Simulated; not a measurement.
Theory: DFT PBE, scalar-relativistic, plane waves, PAW. Cutoff 420 eV, Γ-centred meshes of about 0.25 Å⁻¹ or finer for metals and 0.3 Å⁻¹ for insulators (2π included), Gaussian smearing. No spin polarisation.

Relaxed structures of LiLaCdAs2, with energies over the first row. Coordination counts As atoms around Cd, La and Li (those within 1.25 times the shortest such distance or 1.15 times the sum of covalent radii).

```
#    form                           sites  V (Å³/atom)      coordination  ΔE (meV/atom)
1   I-4m2      Li 2c; La 2a; Cd 2d; As 4e         22.3  Li 4, La 8, Cd 4              0
2  P4/nmm  Li 2a; La 2c; Cd 2c; As 2c, 2c         23.8  Li 4, La 5, Cd 5             91
```

A further structure, relaxed alike:

```xyz
5
Lattice="4.4312 0.0000 0.0000 -2.2156 3.8375 0.0000 0.0000 0.0000 7.1477" Properties=species:S:1:pos:R:3 pbc="T T T"
Li    0.0000    0.0000    2.6284
La    0.0000    2.5583    0.0718
Cd    2.2156    1.2792    4.4192
As    2.2156    1.2792    1.7328
As    0.0000    0.0000    5.4431
```

Question: Place it among the others.

Answer: It is the lowest, 112 meV/atom below row 1, with space group P3m1 (No. 156) and 24.3 Å³/atom. Counting As atoms around Cd, La and Li, this cell has Li 4, La 6, Cd 4 and row 1 has Li 4, La 8, Cd 4. Li has 4 As at 2.71–2.81 Å, 3 Cd at 3.12 Å and 3 La at 3.62 Å; La has 6 As at 3.05–3.11 Å, 3 Li at 3.62 Å and 3 Cd at 3.79 Å; around Cd lie 4 As at 2.69–2.76 Å, 3 Li at 3.12 Å and 3 La at 3.79 Å; As on its first site has 1 Cd at 2.69 Å, 3 Li at 2.71 Å and 3 La at 3.05 Å; 1 more site not described.

With atoms moved at random, the further cell came back. Row 1 and row 2 had no clear such test and can be saddle points. Some structure types and database cells were kept out of the candidates from the start, so a known form may be missing.

Wall time of the runs, where recorded: PBE cell relaxation (3 runs, 5 to 10 atoms), 41 s to 4.6 min each on one thread; PBE phonon run, 7.3 min on 3 threads. They ran on Intel Xeon at 2.7 GHz. Launch command of the longest: `dft run input.yaml --threads 3 --pin off --max-ram 7680MiB --backend cpu --events-out ev --progress --plain --runs-dir out`. The times give a sense of scale, and aren't a controlled comparison. The hosts were shared, and the program was a development build.
